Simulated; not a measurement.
Here is an unrelaxed guess for Al3B2Sb5.

```
CELL_PARAMETERS angstrom
-1.95940 1.95940 13.85507
1.95940 -1.95940 13.85507
1.95940 1.95940 -13.85507
ATOMIC_POSITIONS crystal
Al 0.15000 0.65000 0.50000
Al 0.75000 0.25000 0.50000
Al 0.35000 0.85000 0.50000
B 0.55000 0.05000 0.50000
B 0.95000 0.45000 0.50000
Sb 0.00000 0.00000 0.00000
Sb 0.60000 0.60000 0.00000
Sb 0.20000 0.20000 0.00000
Sb 0.80000 0.80000 0.00000
Sb 0.40000 0.40000 0.00000
```

Method: DFT PBE, scalar-relativistic, plane waves, PAW. Cutoff 420 eV; k points 6×6×6 on the computed 10-atom cell (Γ-centred); Gaussian smearing, width 0.10 eV; no spin polarisation.

Formation energies are uncorrected and refer to the elements' standard structures at the same level.

**Question.** Estimate its pressure, forces and energy as it stands.

**Answer.** The pressure is 18.0 GPa (the mean over three directions, positive in compression), the largest force is 3.95 eV/Å, and the energy is +0.55 eV/atom against the elements. The shortest distance is 2.40 Å.

**Question.** How much does it gain on relaxing, and where does it end?

**Answer.** Relaxing gains about 0.37 eV/atom in 11 ionic steps and ends at +0.186 eV/atom on the finer mesh. The symmetry stays I-4m2 (No. 119). The volume per atom grows by 17.8 %, from 21.3 to 25.1 Å³. The shortest distance goes from 2.40 Å (Al–Sb and B–Sb) to 2.39 Å (B–Sb). Conventional cell: a = 4.099 Å, c = 29.828 Å. Around Al on a site of symmetry 2mm lie 4 Sb at 2.63–2.65 Å; B is surrounded by 4 Sb at 2.39–2.40 Å; Sb on a site of symmetry -4m2 is surrounded by 4 B at 2.39 Å; 3 more sites not described.

The last run used a 12×12×12 mesh for its 10-atom cell and Gaussian smearing of 0.01 eV. Spin–orbit coupling, which can matter for Sb, is left out. The relaxation can't lower the symmetry of the start. Symmetry constrained the relaxation, so the result can be a saddle point.

Wall times with 10 atoms in the input, where recorded: PBE single point, 13 s; PBE cell relaxation (2 runs), 1.7 to 7.3 min each. They ran on 4 threads of Intel Xeon at 2.5 GHz (Skylake/Cascade Lake). Launch command: `dft run input.yaml --threads 4 --pin off --max-ram 8192MiB --backend cpu --events-out ev --progress --plain --runs-dir out`. The times give a sense of scale, and aren't a controlled comparison. The hosts were shared, so the times are rough. The program was a development build.
